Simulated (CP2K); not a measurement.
A run of CP2K 2026.2 is set up as follows.

File run_charges.inp:

```
&GLOBAL
  PROJECT run_charges
  RUN_TYPE ENERGY_FORCE
  PRINT_LEVEL LOW
&END GLOBAL
&FORCE_EVAL
  METHOD QS
  STRESS_TENSOR ANALYTICAL
  &DFT
    BASIS_SET_FILE_NAME BASIS_MOLOPT_UZH
    POTENTIAL_FILE_NAME POTENTIAL_UZH
    &MGRID
      CUTOFF 675
      REL_CUTOFF 60
      NGRIDS 5
    &END MGRID
    &QS
      METHOD GPW
      EPS_DEFAULT 1.0E-9
    &END QS
    &KPOINTS
      SCHEME MONKHORST-PACK 9 9 9
      GAMMA_CENTERED T
      SYMMETRY T
      SYMMETRY_BACKEND SPGLIB
    &END KPOINTS
    &SCF
      SCF_GUESS ATOMIC
      EPS_SCF 1.0E-6
      MAX_SCF 100
      ADDED_MOS 13
      CHOLESKY OFF
      EPS_EIGVAL 1.0E-7
      &DIAGONALIZATION ON
        ALGORITHM STANDARD
      &END DIAGONALIZATION
      &MIXING ON
        METHOD BROYDEN_MIXING
        ALPHA 0.4
        BETA 1.5
        NBUFFER 8
      &END MIXING
      &SMEAR ON
        METHOD FERMI_DIRAC
        ELECTRONIC_TEMPERATURE [K] 580.226
      &END SMEAR
    &END SCF
    &XC
      &XC_FUNCTIONAL
        &MGGA_XC_HLE17
        &END MGGA_XC_HLE17
      &END XC_FUNCTIONAL
    &END XC
    &PRINT
      &KPOINTS ON
      &END KPOINTS
      &MULLIKEN ON
      &END MULLIKEN
      &MO ON
        ENERGIES T
        OCCUPATION_NUMBERS T
        &EACH
          QS_SCF 0
        &END EACH
        ADD_LAST NUMERIC
      &END MO
      &LOWDIN ON
      &END LOWDIN
      &HIRSHFELD ON
        SHAPE_FUNCTION GAUSSIAN
      &END HIRSHFELD
      &VORONOI ON
        VORONOI_RADII COVALENT
      &END VORONOI
    &END PRINT
  &END DFT
  &SUBSYS
    &CELL
      A 3.4612021340 0.0000000000 0.0000000000
      B 1.7306010670 2.9974889757 0.0000000000
      C 1.7306010670 0.9991629919 2.8260597083
      PERIODIC XYZ
    &END CELL
    &COORD
      SCALED
      Ru  0.0000000000 0.0000000000 0.0000000000
      N   0.2500000000 0.2500000000 0.2500000000
    &END COORD
    &KIND Ru
      BASIS_SET TZVP-MOLOPT-PBE-GTH-q16
      POTENTIAL GTH-PBE-q16
    &END KIND
    &KIND N
      BASIS_SET TZVP-MOLOPT-PBE-GTH-q5
      POTENTIAL GTH-PBE-q5
    &END KIND
    &PRINT
      &ATOMIC_COORDINATES ON
      &END ATOMIC_COORDINATES
      &CELL ON
      &END CELL
      &SYMMETRY ON
      &END SYMMETRY
    &END PRINT
  &END SUBSYS
  &PRINT
    &FORCES ON
    &END FORCES
    &STRESS_TENSOR ON
    &END STRESS_TENSOR
  &END PRINT
&END FORCE_EVAL
```

Potentials or basis: POTENTIAL_UZH Ru GTH-PBE-q16, N GTH-PBE-q5; TZVP-MOLOPT-PBE-GTH basis.

Launch:

```sh
$ OMP_NUM_THREADS=1 cp2k.psmp -i run_charges.inp -o run_charges.out
```

Predict the Mulliken charges.

Ru +0.80; N -0.80 e.

What does it give for the Hirshfeld charges?

Ru -0.73; N +0.73 e.

Predict the pressure.

-43.5 GPa.

Predict the band gap on the k mesh.

none (metal or under the smearing width).

Predict the Voronoi charges.

Ru +0.10; N -0.10 e.

Caveat: the potentials were made for another functional, which shifts forces and pressure; the potentials were made for a functional far from this one; the cell as given lies far from equilibrium; the basis of atomic orbitals isn't converged, which shifts pressures, moduli and gaps.

The CP2K run behind this (2 atoms in its input) took 3 min (wall time) on one thread of Arm Neoverse V1. The host was shared, so the time is rough.
